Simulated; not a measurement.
An ordered 8-atom cell of Ga2PN on the zincblende lattice, 8 atoms and 72 valence electrons in a cell of about 125 Å³, was run 6 times in a PAW code, each time on 4 threads of Arm Neoverse V2, on a shared host. The times are single readings and vary with the host's load.

```tsv
run	k mesh	irreducible k	cutoff (eV)	plane waves	bands	SCF iterations	wall time	peak host memory (GiB)
relaxation, PBE	8×8×8	65	420	2475	44	77	78 s	0.61
relaxation, r2SCAN	8×8×8	65	500	3139	44	54	120 s	0.87
bands, PBE	8×8×8	65	420	2433	42	12	16 s	0.56
single point, r2SCAN	8×8×8	65	500	3139	42	12	28 s	0.81
single point, HSE06	6×6×6	32	420	2433	42	33	8 min	5.5
single point, PBE+SOC	8×8×8	65	420	2433	84	11	84 s	1.8
```

The slowest run (single point, HSE06) took about 30 times as long as the quickest (bands, PBE).

Only the levels marked +SOC include spin-orbit coupling.
